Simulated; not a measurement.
Input

```yaml
crystal:
  lattice:
    - [2.8029615045, 0.0, 0.0]
    - [-1.4014807522, 2.4274358687, 0.0]
    - [0.0, 0.0, 4.7105744643]
  atoms:
    - { symbol: Pd, position: [0.3333333333, 0.6666666667, 0.25], spin: 0.313 }
    - { symbol: Pd, position: [0.6666666667, 0.3333333333, 0.75], spin: 0.313 }
hamiltonian:
  xc: pbe
  pseudopotentials:
    kind: paw
    paw:
      Pd: "pseudopotentials/Pd.paw"
basis:
  ecutwfc: 420
  fft_grid_basis: typed
kpoints:
  mp_grid: { grid: [21, 21, 11], shift: [0, 0, 0] }
magnetization:
  spin_polarized: true
scf:
  occupations: { method: fermi_dirac, width: 0.05 }
output:
  stress: true
```

Terminal output

```
Engine: dft, x86_64-unknown-linux-gnu
Pseudopotentials: kind: paw
Pseudopotential: Pd, paw, valence charge 18, recommended cutoff 420 eV (normal) 
Functional definition: PBE
  parameter kappa = 0.804
  parameter beta = 0.06672455060314922
  exchange = pbe_x(kappa = kappa, mu = beta*pi^2/3)
  correlation = pbe_c(beta = beta)
Crystal: 2 atoms, lattice volume = 32.051 Å³
Basis set: ecut = 420 eV, 627 PW (Γ)
Bands: 23, of which v1, the nominal top of the filled ones, is band 18 counted from 1 (17 counted from 0)
Symmetry: 24 space group operations
Space group: P63/mmc (ITA 194), of the structure as read, at distance tolerance 3.2e-5 Å
Magnetic group: BNS 194.263 (UNI 1493), of the structure as read, at distance tolerance 3.2e-5 Å
k-points: 288 of 4851
Non-local potential: Pd, projectors of the file, l = 0: 2, l = 1: 2, l = 2: 2, l = 3: 1
PAW form: soft (Blöchl's): semilocal exchange-correlation on the pseudo side does not see the compensation charge
PAW one-centre angular grid: Pd, 590 points (default); XC on 64 Gauss nodes
Initial density: superposition of atomic densities (chi_scale 0.1, normalization cell)
Starting moments: Σ|m| = 0.626 μB on 2 of 2 sites
Initial wavefunctions: pseudopotential atomic-orbital guess
Functional: x = pbe(κ = 0.804, μ = 0.2195149727645171), c = pbe(β = 0.06672455060314922)
SCF iter   1: F=—  HF=-13947.526039 eV  |F-HF|=—  |Δ(HF+E_count)|=         —  Δρ=7.73e-2 (↑7.73e-2 ↓7.26e-2)  dr2=7.52e0  dr2_m=6.29e-3  M=0.520 μB ∫|m|=0.528 μB  β_m=0.30  ethr=3.10e-3  ⟨swp⟩=5.2  Hψ=55493  notcnv=0
spin=Collinear: Kerker preconditioning applied to the charge; magnetization (m = ρ↑ − ρ↓) channel mixes plain (no charge-response kernel on spin).
SCF iter   2: F=—  HF=-13946.220480 eV  |F-HF|=—  |Δ(HF+E_count)|=    1.31e0  Δρ=4.30e-2 (↑4.30e-2 ↓4.20e-2)  dr2=2.44e0  dr2_m=2.49e-3  M=0.531 μB ∫|m|=0.545 μB  β_m=0.30  ethr=3.10e-3  ⟨swp⟩=2.4  Hψ=26792  notcnv=0  defer=177
spin-set hold released at iteration 2 (site moments show no strong build): the magnetisation degrees of freedom join the quasi-Newton model from the next iteration; the mixer history was kept
SCF iter   3: F=—  HF=-13945.628733 eV  |F-HF|=—  |Δ(HF+E_count)|=   5.92e-1  Δρ=1.57e-2 (↑1.33e-2 ↓1.57e-2)  dr2=1.11e-1  dr2_m=1.02e-3  M=0.550 μB ∫|m|=0.569 μB  β_m=0.30  ethr=3.10e-3  ⟨swp⟩=2.1  Hψ=21796  notcnv=0  defer=178
SCF iter   4: F=—  HF=-13945.630369 eV  |F-HF|=—  |Δ(HF+E_count)|=   1.64e-3  Δρ=3.21e-3 (↑3.21e-3 ↓3.21e-3)  dr2=5.00e-3  dr2_m=1.40e-3  M=0.576 μB ∫|m|=0.593 μB  β_m=0.65  ethr=3.09e-4  ⟨swp⟩=2.0  Hψ=29717  notcnv=0  defer=228
SCF iter   5: F=—  HF=-13945.632906 eV  |F-HF|=—  |Δ(HF+E_count)|=   2.54e-3  Δρ=1.67e-3 (↑1.67e-3 ↓1.66e-3)  dr2=1.09e-3  dr2_m=3.40e-4  M=0.586 μB ∫|m|=0.612 μB  β_m=0.82  ethr=1.39e-5  ⟨swp⟩=2.4  Hψ=19758  notcnv=0  defer=228
SCF iter   6: F=—  HF=-13945.634179 eV  |F-HF|=—  |Δ(HF+E_count)|=   1.27e-3  Δρ=9.59e-4 (↑8.69e-4 ↓9.59e-4)  dr2=6.45e-5  dr2_m=2.28e-4  M=0.611 μB ∫|m|=0.647 μB  β_m=0.91  ethr=3.03e-6  ⟨swp⟩=2.1  Hψ=20681  notcnv=0  defer=228
SCF iter   7: F=—  HF=-13945.634401 eV  |F-HF|=—  |Δ(HF+E_count)|=   2.21e-4  Δρ=6.65e-4 (↑6.65e-4 ↓5.35e-4)  dr2=7.06e-6  dr2_m=1.04e-4  M=0.642 μB ∫|m|=0.681 μB  β_m=0.96  ethr=1.79e-7  ⟨swp⟩=2.2  Hψ=20775  notcnv=0  defer=228
SCF iter   8: F=—  HF=-13945.634511 eV  |F-HF|=—  |Δ(HF+E_count)|=   1.11e-4  Δρ=1.27e-4 (↑1.02e-4 ↓1.27e-4)  dr2=7.33e-6  dr2_m=1.40e-6  M=0.680 μB ∫|m|=0.724 μB  β_m=0.98  ethr=1.96e-8  ⟨swp⟩=2.2  Hψ=24010  notcnv=0  defer=228
SCF iter   9: F=—  HF=-13945.634514 eV  |F-HF|=—  |Δ(HF+E_count)|=   3.08e-6  Δρ=6.27e-5 (↑3.60e-5 ↓6.27e-5)  dr2=6.68e-7  dr2_m=5.95e-7  M=0.682 μB ∫|m|=0.725 μB  β_m=0.99  ethr=1.96e-8  ⟨swp⟩=2.3  Hψ=16574  notcnv=0  defer=228
SCF iter  10: F=—  HF=-13945.634515 eV  |F-HF|=—  |Δ(HF+E_count)|=   6.81e-7  Δρ=1.54e-5 (↑8.99e-6 ↓1.54e-5)  dr2=3.26e-8  dr2_m=3.52e-8  M=0.685 μB ∫|m|=0.729 μB  β_m=0.99  ethr=2.78e-10  ⟨swp⟩=4.0  Hψ=42349  notcnv=0
SCF iter  11: F=-13945.634515 eV  HF=-13945.634515 eV  |F-HF|=4.47e-10  |Δ(HF+E_count)|=   3.03e-8  Δρ=2.10e-6 (↑2.10e-6 ↓1.15e-6)  dr2=1.61e-9  dr2_m=4.40e-10  M=0.684 μB ∫|m|=0.728 μB  ethr=9.06e-11  ⟨swp⟩=3.0  Hψ=36541  notcnv=0
SCF 1 converged in 11 iterations: F = -13945.634515 eV  dr2 = 1.61e-9
SCF converged after 11 iterations
Magnetization: 0.6841 μB (18.3421 up, 17.6579 down)
Absolute magnetization: 0.7284 μB (∫|ρ↑−ρ↓|, with the PAW one-centre terms)
Spin contamination: 0.0021 ħ² per cell (⟨S²⟩ above its minimum at these occupations)
Per-site moments (μB) at R_I (Å): [(0.3517887752774447, 1.1562216205998552), (0.3517887752774451, 1.1562216205998552)]
Free energy (F): -13945.634515 eV
Harris-Foulkes:  -13945.634515 eV  (|F-HF|=4.47e-10)
Internal energy: -13945.599608 eV  (E = F + TS)
E sigma→0 (E₀):  -13945.617061 eV
Entropy (-TS):   -0.034907 eV (-17.454 meV/atom)
Fermi energy:    17.732294 eV
--- Per-component energies (eV) ---
  E_band       = -338.237676
  E_kinetic    = 1024.658269
  E_local      = -3731.581737  (includes V_loc(G=0)·N_el)
  E_nonlocal   = 434.893692
  E_hartree    = 1507.068113
  E_xc         = -336.032494
  E_vxc        = -421.435761  (∫ρ·V_xc dr)
  E_paw        = -7500.562264  (= ΣΔE_a)
  E_vpaw       = -658.906504  (= ΣTr[D̂ρ^β])
  E_aug_tail   = 0.000378  (compensation charges beyond the density's cutoff)
  E_ewald      = -5344.043566
  E_smearing   = -0.034907  (= −TS)
  E_closure    = 0.000000  (closes the sum)
  Σ components = -13945.634515   (vs F -13945.634515, Δ=0.00e0)
--- Stress (GPa, compression-positive) ---
       -5.286463      -0.000000      -0.000000
       -0.000000      -5.286463      -0.000000
       -0.000000      -0.000000      -6.281091
  P = ⅓ Tr σ = -5.6180 GPa (-56.180 kbar)
```

The PBE equation of state behind this (2 atoms in its input) took 44 s of wall time on one thread (processor not recorded). The program was a development build.
